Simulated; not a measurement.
Input

```yaml
crystal:
  lattice:
    - [3.7648192257, 0.0, 0.0]
    - [-1.8824096128, 3.2604290901, 0.0]
    - [0.0, 0.0, 6.0010676994]
  atoms:
    - { symbol: Er, position: [0.3333333333, 0.6666666667, 0.25], spin: 2.326, spin_axis: [0, 0, 1] }
    - { symbol: Er, position: [0.6666666667, 0.3333333333, 0.75], spin: 2.326, spin_axis: [0, 0, 1] }
hamiltonian:
  xc: revpbe
  pseudopotentials:
    kind: paw_fr
    paw:
      Er: "pseudopotentials/Er.paw"
basis:
  ecutwfc: 420
  fft_grid_basis: typed
kpoints:
  mp_grid: { grid: [10, 10, 5], shift: [0, 0, 0] }
magnetization:
  noncollinear: true
  spin_orbit: true
scf:
  occupations: { method: fermi_dirac, width: 0.05 }
```

Terminal output

```
band count auto-derived: 60 (N_el = 44.0; filled up to band 44; 54 by the electrons, moments and atoms)
Engine: dft, x86_64-unknown-linux-gnu
Pseudopotentials: kind: paw_fr
Pseudopotential: Er, paw_fr, valence charge 22, recommended cutoff 420 eV (normal) 
Functional definition: revPBE
  parameter kappa = 1.245
  parameter beta = 0.06672455060314922
  exchange = pbe_x(kappa = kappa, mu = beta*pi^2/3)
  correlation = pbe_c(beta = beta)
Crystal: 2 atoms, lattice volume = 73.663 Å³
Basis set: ecut = 420 eV, 1449 PW (Γ)
Bands: 60, of which v1, the nominal top of the filled ones, is band 44 counted from 1 (43 counted from 0)
Symmetry: 12 space group operations + 12 with time reversal
Magnetic group: BNS 194.270 (UNI 1500), of the structure as read, at distance tolerance 4.2e-5 Å
k-points: 42 of 500 (time reversal used)
Projection manifold: j_resolved (fully-relativistic pseudo-atomic orbitals)
Non-local potential: Er, projectors of the file, l = 0: 3, l = 1: 4, l = 2: 4, l = 3: 6
PAW form: soft (Blöchl's): semilocal exchange-correlation on the pseudo side does not see the compensation charge
PAW frozen core: Er, regenerated for the run's functional, and the local potential with it (the file was generated under x = pbe(κ = 0.804, μ = 0.2195149727645171), c = pbe(β = 0.06672455060314922))
PAW one-centre angular grid: Er, 590 points (default); XC on 64 Gauss nodes
Initial density: superposition of atomic densities (chi_scale 0.1, normalization cell)
Starting moments: Σ|m| = 4.652 μB on 2 of 2 sites
Initial wavefunctions: pseudopotential atomic-orbital guess
Functional: x = revpbe(κ = 1.245, μ = 0.2195149727645171), c = pbe(β = 0.06672455060314922)
iter 1 solved again at ethr=1.61e-3 eV; its pass at ethr=3.10e-3 eV (dr2=7.08e-1 eV) is discarded
SCF iter   1: F=—  HF=-24218.415743 eV  |F-HF|=—  |Δ(HF+E_count)|=         —  Δρ=1.17e-1  dr2=1.28e-1  dr2_m=2.39e0  ethr=1.61e-3  |M|=4.95e0 ∫|m|=4.98e0 μB  |m|>n=0.0e0 m-floor=0.0e0 τ_xc=3.8e-15 mc-row=0.0e0  β_m=0.30  ⟨swp⟩=1.9  Hψ=16022  notcnv=0
Mixer restart at iter 1: flushing history
spin=Noncollinear: Kerker preconditioning applied to the charge; magnetization (m_x, m_y, m_z) channels mix plain (no charge-response kernel on spin).
SCF iter   2: F=—  HF=-24218.660947 eV  |F-HF|=—  |Δ(HF+E_count)|=   2.45e-1  Δρ=8.62e-2  dr2=6.55e-2  dr2_m=1.31e0  ethr=2.91e-4  |M|=4.94e0 ∫|m|=4.97e0 μB  |m|>n=0.0e0 m-floor=0.0e0 τ_xc=2.4e-3 mc-row=0.0e0  β_m=0.65  ⟨swp⟩=3.5  Hψ=5542  notcnv=0  defer=1
...
SCF iter  22: F=-24219.392415 eV  HF=-24219.392415 eV  |F-HF|=3.57e-9  |Δ(HF+E_count)|=   7.19e-9  Δρ=4.25e-6  dr2=2.47e-9  dr2_m=3.27e-9  ethr=2.27e-10  |M|=4.67e0 ∫|m|=4.72e0 μB  |m|>n=0.0e0 m-floor=0.0e0 τ_xc=1.6e-2 mc-row=0.0e0  ⟨swp⟩=13.2  Hψ=16465  notcnv=0
SCF 2 converged in 22 iterations: F = -24219.392415 eV  dr2 = 2.47e-9
SCF converged after 22 iterations
Magnetization: |M| = 4.6749 μB,  M = (+0.0000, -0.0000, +4.6749) μB
Absolute magnetization: 4.9012 μB (∫|m|, with the PAW one-centre terms)
  site 0: m = (+0.0000, -0.0000, +2.2461) μB, |m| = 2.2461 μB  (R = 1.53 Å)
  site 1: m = (+0.0000, -0.0000, +2.2461) μB, |m| = 2.2461 μB  (R = 1.53 Å)
Free energy (F): -24219.392415 eV
Harris-Foulkes:  -24219.392415 eV  (|F-HF|=3.57e-9)
Internal energy: -24219.260703 eV  (E = F + TS)
E sigma→0 (E₀):  -24219.326559 eV
Entropy (-TS):   -0.131712 eV (-65.856 meV/atom)
Fermi energy:    10.472156 eV
--- Per-component energies (eV) ---
  E_band       = -72.884830
  E_kinetic    = 746.669389
  E_local      = -9707.257151  (includes V_loc(G=0)·N_el)
  E_nonlocal   = 1354.404389
  E_hartree    = 4131.719044
  E_xc         = -386.621216
  E_vxc        = -450.341723  (∫ρ·V_xc dr)
  E_paw        = -14308.634749  (= ΣΔE_a)
  E_vpaw       = -279.799493  (= ΣTr[D̂ρ^β])
  E_aug_tail   = 0.000001  (compensation charges beyond the density's cutoff)
  E_ewald      = -6049.336131
  E_core_change = -0.204280  (= ΣΔE_core)
  E_smearing   = -0.131712  (= −TS)
  E_closure    = -0.000000  (closes the sum)
  Σ components = -24219.392415   (vs F -24219.392415, Δ=0.00e0)
--- Band table (eV; the first three rows and the last of 58) ---
  k-point 0: bands = ["-39.2478", "-39.2256", "-38.2831", "-38.2593", "-17.1213", "-17.0285", "-16.8578", "-16.7365", "-11.7314", "-11.6737", "-11.6071", "-11.5174", "-11.4264", "-11.1648", "-11.0053", "-10.9358", "5.4116", "5.6850", "7.4339", "7.4363", "7.4423", "7.4740", "7.5782", "7.5786", "7.9693", "8.0198", "8.0248", "8.0484", "8.3598", "8.3755", "8.5453", "8.7008", "8.7260", "8.8510", "9.1542", "9.1623", "9.1677", "9.1800", "9.5581", "9.5668", "9.6513", "9.6683", "10.4771", "10.5036", "10.5812", "10.6018", "10.6148", "10.6416", "10.8718", "11.1580", "12.6156", "12.8439", "12.8785", "12.9043", "13.1201", "13.1682", "13.1751", "13.4393", "13.4822", "13.7499"]
  k-point 1: bands = ["-39.2457", "-39.2277", "-38.2809", "-38.2616", "-17.1123", "-17.0373", "-16.8462", "-16.7480", "-11.7039", "-11.6674", "-11.6135", "-11.4855", "-11.4572", "-11.2004", "-10.9987", "-10.9424", "5.6484", "5.9230", "7.4194", "7.4405", "7.4520", "7.4759", "7.5742", "7.5824", "7.9717", "8.0125", "8.0196", "8.0545", "8.1729", "8.3568", "8.3799", "8.4575", "8.7008", "8.7073", "9.1435", "9.1469", "9.1819", "9.1855", "9.5389", "9.5879", "9.6517", "9.6651", "10.4710", "10.5053", "10.5744", "10.5989", "10.6297", "10.6495", "10.9760", "11.2886", "12.5301", "12.6171", "12.7056", "12.8160", "12.9495", "13.0051", "13.0070", "13.2327", "13.3155", "13.5370"]
  k-point 2: bands = ["-39.2401", "-39.2333", "-38.2749", "-38.2675", "-17.0891", "-17.0604", "-16.8157", "-16.7783", "-11.6508", "-11.6304", "-11.6302", "-11.5362", "-11.4004", "-11.2915", "-10.9814", "-10.9599", "6.3134", "6.5909", "7.2560", "7.4102", "7.4379", "7.4631", "7.4785", "7.5396", "7.5758", "7.5888", "7.9808", "7.9980", "8.0141", "8.0616", "8.3542", "8.3856", "8.6998", "8.7065", "9.1355", "9.1370", "9.1831", "9.1992", "9.5259", "9.6045", "9.6538", "9.6598", "10.4720", "10.5114", "10.5658", "10.5966", "10.6520", "10.6597", "11.3744", "11.7053", "12.0076", "12.3276", "12.5074", "12.6893", "12.6942", "12.7978", "12.8827", "12.9646", "12.9939", "13.1740"]
  k-point 57: bands = ["-39.2241", "-39.2233", "-38.2577", "-38.2567", "-17.1456", "-17.1415", "-16.8529", "-16.8485", "-11.8896", "-11.8485", "-11.6357", "-11.5970", "-11.4228", "-11.3693", "-11.1898", "-11.1381", "7.4224", "7.4295", "7.4372", "7.4435", "7.6064", "7.6097", "8.0074", "8.0147", "8.0189", "8.0256", "8.3565", "8.3696", "8.6679", "8.6732", "9.1339", "9.1456", "9.1795", "9.1883", "9.5112", "9.5281", "9.5758", "9.5959", "9.7192", "9.9681", "9.9845", "10.1817", "10.3929", "10.4521", "10.5327", "10.5614", "10.5828", "10.5988", "10.6458", "10.7176", "10.7898", "10.8563", "11.0691", "11.1551", "11.2481", "11.5516", "13.2941", "13.5533", "14.0143", "14.3126"]
```

With an open f shell the SCF can settle in more than one state.

Run time: the run behind this (2 atoms in its input) needed 3.7 min on 4 threads (processor not recorded). The program was a development build.
